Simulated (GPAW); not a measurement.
# AlCl (P1) in GPAW: convergence with grid spacing (A)

Aim: find how far grid spacing (A) must go before the results for AlCl settle, at PBE. This setting moves, with any that are tied to it; all else stays.

Everything below comes from runs of GPAW 26.7.0. Logs are shortened: lines on timing, memory, paths and dates and some standing lists are left out, and cuts for length are marked. The log counts tension as positive stress, the text compression.

### 1 The cell of the first run

The typed cell holds 2 atoms: a = 4.029 Å, b = 4.029 Å, c = 4.029 Å, α = 60.00°, β = 60.00°, γ = 60.00°.

The cell was built by a generator and needn't be a form met in nature.

The cell isn't the ideal one: atoms moved at random, drawn with an rms of 0.1 Å.

### 2 With grid spacing (A) 0.26

Input file run.py:

```python
from ase import Atoms
from ase.dft.bandgap import bandgap
from ase.io import write
from gpaw import GPAW

atoms = Atoms(['Al', 'Cl'],
              cell=[[0.0, 2.84863476, 2.84863476],
                    [2.84863476, 0.0, 2.84863476],
                    [2.84863476, 2.84863476, 0.0]],
              scaled_positions=[[0.4876, 0.502301, 0.512624],
                                [0.013884, 0.008727, -0.015666]],
              pbc=True)

calc = GPAW(mode='fd',
            h=0.26,
            xc='PBE',
            kpts={'size': (5, 5, 5), 'gamma': True},
            occupations={'name': 'fermi-dirac', 'width': 0.05},
            nbands=13,
            convergence={'density': 1e-05, 'energy': 1e-05},
            maxiter=100,
            txt='gpaw.txt')
atoms.calc = calc
energy = atoms.get_potential_energy()
forces = atoms.get_forces()
calc.write('gs.gpw')
write('result.traj', atoms)
print(f'Energy: {energy:.6f} eV')
print('Forces (eV/A):')
print(forces.round(4))
print('Fermi level:', round(calc.get_fermi_level(), 4), 'eV')
print(f'Gap: {bandgap(calc)[0]:.4f} eV, direct: {bandgap(calc, direct=True)[0]:.4f} eV')
```

Potentials or basis: GPAW PAW data sets (gpaw-data 1.2.1), fd.

On the command line:

```console
$ OMP_NUM_THREADS=1 python run.py
```

gpaw.txt:

```text
__  _  _
 | _ |_)|_||  |
 |__||  | ||/\| - 26.7.0

Input parameters:
  mode=FD(),
  convergence={'density': 1e-05, 'energy': 1e-05},
  h=0.26,
  kpts=MonkhorstPack(size=(5, 5, 5), gamma=True),
  maxiter=100,
  nbands=13,
  occupations=Occupations(name='fermi-dirac', width=0.05),
  xc=XC(name='PBE')

Diagonalizing LCAO Hamiltonian
Converting LCAO to fd mode

                Al

       Cl

Atoms  # Å, Bohr magnetons
|   | symbol |         x |         y |        z |    initial magnetic moments |
|---|--------|-----------|-----------|----------|-----------------------------|
| 0 |     Al |  2.891151 |  2.849273 | 2.819866 | ( 0.0000,  0.0000,  0.0000) |
| 1 |     Cl | -0.019767 | -0.005076 | 0.064410 | ( 0.0000,  0.0000,  0.0000) |

Unit cell  # Å
| periodic |        x |        y |        z |  lengths |    angles |
|----------|----------|----------|----------|----------|-----------|
|      yes | 0.000000 | 2.848635 | 2.848635 | 4.028578 | 60.000000 |
|      yes | 2.848635 | 0.000000 | 2.848635 | 4.028578 | 60.000000 |
|      yes | 2.848635 | 2.848635 | 0.000000 | 4.028578 | 60.000000 |

Number of symmetries: 1
Symmetry operations  # r_c * U_cc + t_c -> r_c
|   | kind |            matrix            |
|---|------|------------------------------|
| 0 |  E   |  1, 0, 0,  0, 1, 0,  0, 0, 1 |

BZ-sampling:
  Number of BZ points: 125
  Number of IBZ points: 63

  Monkhorst-Pack size: [5, 5, 5]
  Monkhorst-Pack shift: [0, 0, 0]

K-points  # in reciprocal-cell coordinates
|     |                                coordinates |     weight |
|-----|--------------------------------------------|------------|
|   0 | (  0.00000000,   0.00000000,   0.00000000) | 0.00800000 |
|   1 | (  0.00000000,   0.00000000,   0.20000000) | 0.01600000 |
|   2 | (  0.00000000,   0.00000000,   0.40000000) | 0.01600000 |
|   3 | (  0.00000000,   0.20000000,  -0.40000000) | 0.01600000 |
|   4 | (  0.00000000,   0.20000000,  -0.20000000) | 0.01600000 |
|   5 | (  0.00000000,   0.20000000,   0.00000000) | 0.01600000 |
|   6 | (  0.00000000,   0.20000000,   0.20000000) | 0.01600000 |
|   7 | (  0.00000000,   0.20000000,   0.40000000) | 0.01600000 |
|   8 | (  0.00000000,   0.40000000,  -0.40000000) | 0.01600000 |
|   9 | (  0.00000000,   0.40000000,  -0.20000000) | 0.01600000 |
| ... |                                            |            |
|  62 | (  0.40000000,   0.40000000,   0.40000000) | 0.01600000 |

Uniform wave function grid shape: (np.int64(12), np.int64(12), np.int64(12))
Spin-components: 1 (collinear spins)
Bands:           13
Projectors:      10
Spin-degeneracy: 2
Datatype:        complex128

Parallelization:
  kpt:    1
  domain: 1
  band:   1

Density:
  Valence electrons: 10.0
  Components: 1
  Grid points: [12 12 12]
  Charge: 0.0  # |e|

Potential:
  Grid points: [12 12 12]

species:
  Al:
    name:    Aluminium
    Z:       13.0
    valence: 3
    core:    10
    charge:  0.0  # [|e|]
    compensation charges:
      type: gauss
      rc: 0.34  # [Å]
      lmax: 2
    cutoffs:
      filter: 1.91  # [Å]
      core: 2.36  # [Å]
    projectors
    | kind |    occ | energy [eV] | rcut [Å] |
    |------|--------|-------------|----------|
    |   3s |  2.000 |      -7.753 |    1.085 |
    |   3p |  1.000 |      -2.712 |    1.085 |
    |    s |        |      19.459 |    1.085 |
    |    p |        |      24.499 |    1.085 |
    |    d |        |       0.000 |    1.085 |

    Using partial waves for Al as LCAO basis

  Cl:
    name:    Chlorine
    Z:       17.0
    valence: 7
    core:    10
    charge:  0.0  # [|e|]
    compensation charges:
      type: gauss
      rc: 0.25  # [Å]
      lmax: 2
    cutoffs:
      filter: 1.40  # [Å]
      core: 1.49  # [Å]
    projectors
    | kind |    occ | energy [eV] | rcut [Å] |
    |------|--------|-------------|----------|
    |   3s |  2.000 |     -20.689 |    0.794 |
    |   3p |  5.000 |      -8.594 |    0.794 |
    |    s |        |       6.523 |    0.794 |
    |    p |        |      18.617 |    0.794 |
    |    d |        |       0.000 |    0.794 |

    Using partial waves for Cl as LCAO basis

Reference energy: -19158.372661  # eV

eigensolver:
  PPCG
  Converge bands: occupied
  niter=2

density mixing:
  MSR1-Mixer
  Pratt-step length: 0.05
  Maximum mixing coefficient: 0.75
  Old densities: 10
  SVD Regularization: 0.005
  Good broyden scale: 1.0
  Trust region scale: 1.0
  Backstep threshold: 4.0
  History deletion threshold: 6.0
  Fourier metric: weight=20.0, sigma=0.015

occupation numbers:
  Fermi-Dirac:
    width: 0.0500  # eV

FastPoissonSolver using
    Stencil: 12*3+1=37 point O(h^6) finite-difference Laplacian
    FFT axes: [np.int64(0), np.int64(1), np.int64(2)]
    FST axes: []

xc functional:
  name: PBE with 2 nearest neighbor stencil
interpolation: tri-quintic # 5. degree polynomial

convergence criteria:
- Maximum integral of absolute [dens]ity change: 1e-05 electrons / valence electron
- Maximum [total energy] change in last 3 cyles: 1e-05 eV / valence electron
- Maximum integral of absolute [eigenst]ate change: 4e-08 eV^2 / valence electron
maximum number of iterations: 100

SCF iterations
|iter     | |      energy | eigst |  dens |
|---------|-|-------------|-------|-------|
|iter:   1| |   -5.198373 | +0.10 |       |
|iter:   2| |   -5.223740 | -1.02 | -1.31 |
|iter:   3| |   -5.196344 | -2.00 | -1.35 |
|iter:   4| |   -5.199042 | -3.19 | -1.78 |
|iter:   5| |   -5.200161 | -3.64 | -2.12 |
|iter:   6| |   -5.200194 | -4.73 | -2.97 |
|iter:   7| |   -5.200196c| -5.89 | -3.51 |
|iter:   8| |   -5.200197c| -6.73 | -4.09 |
|iter:   9| |   -5.200197c| -7.71c| -4.79 |
|iter:  10| |   -5.200197c| -8.19c| -5.49c|

Converged in 10 steps
Energy contributions relative to reference atoms: (reference = -19158.372661)

Energy contributions:
  Kinetic:          10.642396
  Coulomb:         -10.296516
  Zero:              1.284155
  External:          0.000000
  Xc:               -6.830232
  Entropy:          -0.000000
  Spinorbit:         0.000000
  ----------------------------
  Free energy:      -5.200197
  Extrapolated:     -5.200197

dipole moment: (-0.266743, -0.085845, -20.301170)  # |e|*Ang

Fermi level: 5.214
Eigenvalues  # (at kpt = [0.000, 0.000, 0.000])
| band index |      eig [eV] | occ [0-2] |
|------------|---------------|-----------|
|          0 |       -12.270 |     2.000 |
|          1 |         0.217 |     2.000 |
|          2 |         0.239 |     2.000 |
|          3 |         0.253 |     2.000 |
|          4 |         1.000 |     2.000 |
|          5 |         9.973 |     0.000 |
|          6 |         9.990 |     0.000 |
|          7 |        10.274 |     0.000 |
|          8 |        10.421 |     0.000 |
|          9 |        10.728 |     0.000 |
|         10 |        10.745 |     0.000 |
|         11 |        11.952 |     0.000 |
|         12 |        11.987 |     0.000 |

Gap: 1.569 eV
Transition (v -> c):
  (s=0, k=10, n=4, [0.00, 0.40, 0.00]) -> (s=0, k=23, n=5, [0.20, 0.00, -0.40])
Direct/indirect transitions are different
Direct gap: 1.672 eV
Transition at: (s=0, k=62, n=4, [0.40, 0.40, 0.40])

Forces  # eV/Ang
|        x |        y |       z |
|----------|----------|---------|
| -0.04725 | -0.00521 | 0.07721 |  # Al   0
| -0.11591 | -0.05887 | 0.56691 |  # Cl   1

# Writing to gs.gpw (mode='')
```

Run time: 11 s. Hardware: 1 thread of Intel Xeon Platinum 8488C (Sapphire Rapids), shared host; peak memory 0.15 GiB.

What came out:

```
Free energy            : -5.2002 eV
Band gap on the k mesh : 1.57 eV, indirect (least direct gap 1.67 eV)
```

### 3 With grid spacing (A) 0.23

run.py: that of step 2 with these lines changed.

```diff
@@ -14,3 +14,3 @@
 calc = GPAW(mode='fd',
-            h=0.26,
+            h=0.23,
             xc='PBE',
```

Potentials or basis: GPAW PAW data sets (gpaw-data 1.2.1), fd.

On the command line:

```console
$ OMP_NUM_THREADS=1 python run.py
```

It took 20 s on 1 thread of Intel Xeon Platinum 8488C (Sapphire Rapids), shared host; peak memory 0.21 GiB.

Results:

| Quantity | Value |
| --- | --- |
| Free energy | -5.7746 eV |
| Largest force | 0.101 eV/Å |
| Band gap on the k mesh | 1.57 eV, indirect (least direct gap 1.68 eV) |

### 4 With grid spacing (A) 0.2

run.py: that of step 3 with these lines changed.

```diff
@@ -14,3 +14,3 @@
 calc = GPAW(mode='fd',
-            h=0.23,
+            h=0.2,
             xc='PBE',
```

On the command line:

```console
$ OMP_NUM_THREADS=1 python run.py
```

It took 22 s on 1 thread of Intel Xeon Platinum 8488C (Sapphire Rapids), shared host; peak memory 0.21 GiB.

Results (log left out):

```
Free energy            : -5.7746 eV
Largest force          : 0.101 eV/Å
Band gap on the k mesh : 1.57 eV, indirect (least direct gap 1.68 eV)
```

### 5 With grid spacing (A) 0.18

run.py: that of step 4 with these lines changed.

```diff
@@ -14,3 +14,3 @@
 calc = GPAW(mode='fd',
-            h=0.2,
+            h=0.18,
             xc='PBE',
```

On the command line:

```console
$ OMP_NUM_THREADS=1 python run.py
```

It took 39 s on 1 thread of Intel Xeon Platinum 8488C (Sapphire Rapids), shared host; peak memory 0.29 GiB.

It converged, with:

* Free energy: -5.8835 eV
* Largest force: 0.097 eV/Å
* Band gap on the k mesh: 1.57 eV, indirect (least direct gap 1.68 eV)

### 6 With grid spacing (A) 0.16

run.py: that of step 5 with these lines changed.

```diff
@@ -14,3 +14,3 @@
 calc = GPAW(mode='fd',
-            h=0.18,
+            h=0.16,
             xc='PBE',
```

Potentials or basis: GPAW PAW data sets (gpaw-data 1.2.1), fd.

On the command line:

```console
$ OMP_NUM_THREADS=1 python run.py
```

Wall time 39 s (1 thread of Intel Xeon Platinum 8488C (Sapphire Rapids), shared host); peak memory 0.29 GiB.

Results (log left out):

- Free energy: -5.8835 eV
- Largest force: 0.097 eV/Å
- Band gap on the k mesh: 1.57 eV, indirect (least direct gap 1.68 eV)

### 7 With grid spacing (A) 0.14

run.py: that of step 6 with these lines changed.

```diff
@@ -14,3 +14,3 @@
 calc = GPAW(mode='fd',
-            h=0.16,
+            h=0.14,
             xc='PBE',
```

On the command line:

```console
$ OMP_NUM_THREADS=1 python run.py
```

Wall time 63 s (1 thread of Intel Xeon Platinum 8488C (Sapphire Rapids), shared host); peak memory 0.42 GiB.

It converged, with:

| Property | Result |
| --- | --- |
| Free energy | -5.9127 eV |
| Largest force | 0.094 eV/Å |
| Band gap on the k mesh | 1.57 eV, indirect (least direct gap 1.68 eV) |

### 8 With grid spacing (A) 0.12

run.py: that of step 7 with these lines changed.

```diff
@@ -14,3 +14,3 @@
 calc = GPAW(mode='fd',
-            h=0.14,
+            h=0.12,
             xc='PBE',
```

On the command line:

```console
$ OMP_NUM_THREADS=1 python run.py
```

It took 1.7 min on 1 thread of Intel Xeon Platinum 8488C (Sapphire Rapids), shared host; peak memory 0.6 GiB.

The run converged. Its results:

```
Free energy            : -5.9223 eV
Largest force          : 0.100 eV/Å
Band gap on the k mesh : 1.57 eV, indirect (least direct gap 1.68 eV)
```

### 9 Summary

```
grid spacing (A)  energy less the tightest run, at zero smearing (meV/atom)  largest force (eV/Å)  SCF cycles  CPU time (s)  peak memory (GiB)
            0.26                                                     361.07                     -          10            11               0.15
            0.23                                                      73.89                 0.101          10            20               0.21
             0.2                                                      73.89                 0.101          10            22               0.21
            0.18                                                      19.43                 0.097          10            39               0.29
            0.16                                                      19.43                 0.097          10            39               0.29
            0.14                                                       4.80                 0.094          10            63               0.42
            0.12                                                       0.00                 0.100          10           100                0.6
```

Not settled before the last step: the energy (to 1 meV/atom), the largest force (to 0.005 eV/Å). The tightest run that finished is the yardstick and may itself not be fully converged.

Caveats: the real-space grid adds noise to forces; an odd mesh through Γ misses points on the zone boundary, where band edges often lie.
